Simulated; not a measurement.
LaN in the zincblende structure, relaxed with r2SCAN. It is cubic, F-43m (No. 216); a = 5.605 Å in the conventional setting, 22.01 Å³ an atom. Around La lie 4 N at 2.43 Å; around N lie 4 La at 2.43 Å.

```cif
data_structure
_symmetry_space_group_name_H-M 'P 1'
_symmetry_Int_Tables_number 1
_cell_length_a 3.9632
_cell_length_b 3.9632
_cell_length_c 3.9632
_cell_angle_alpha 60.000
_cell_angle_beta 60.000
_cell_angle_gamma 60.000
_cell_volume 44.02
loop_
_atom_site_label
_atom_site_type_symbol
_atom_site_fract_x
_atom_site_fract_y
_atom_site_fract_z
_atom_site_occupancy
La1 La 0.00000 0.00000 0.00000 1
N1 N 0.25000 0.25000 0.25000 1
```

The questions ask for values computed with an electronic-structure code on this geometry. (Calculated; non-magnetic; the phase may be known or hypothetical.)

Given (8×8×8 mesh): The PBE gap is indirect, 1.17 eV (X to Γ), below the direct gap of 2.26 eV at X.

Task: How does the gap change from PBE to HSE06+SOC (4×4×4)?

Result: With HSE06+SOC the valence top lies at X and the conduction bottom at Γ, 2.08 eV higher; the smallest vertical gap, at X, is 3.11 eV. The gap differs by +0.91 eV from PBE's.

Task: Estimate the gap with PBE0 on 6×6×6.

Result: The PBE0 gap is indirect, 2.85 eV (X to Γ), below the direct gap of 3.91 eV at X. The gap differs by +1.68 eV from PBE's.

Task: Order these levels by the gap that they give, smallest first.
A. Hartree-Fock
B. r2SCAN
C. HSE06
D. LDA
E. PBE
F. DDH-PBE0
G. PBE0

Result: D (1.00 eV), E (1.17 eV), B (1.51 eV), F (2.00 eV), C (2.17 eV), G (2.85 eV), A (8.40 eV).

Task: Roughly how does the cost of the DDH-PBE0 run (6×6×6) compare with r2SCAN's (8×8×8)?

Result: About 22 times as much (2.4 core-minutes against 7 core-seconds, on 2 threads of Arm Neoverse V1 (shared host)).

Task: How strongly does the crystal screen a field with clamped ions (r2SCAN)?

Result: The clamped-ion dielectric constant comes out as 7.36 in all directions. Born charges, averaged over directions: La +3.68, N -3.68 e.

Task: Going by these computed values, what does each step up buy?

Result: r2SCAN covers 34 % of the step from PBE to HSE06, while HSE06 needs about 22 times r2SCAN's cost (on a coarser mesh). All these functionals give a gap of the same kind, indirect.

Only the levels marked +SOC include spin-orbit coupling.

The meshes of the hybrids are coarse, so their gaps aren't converged to the digits shown.

Set aside, since their points miss a band edge that the other levels read or their mesh is too coarse: LC-ωPBE.
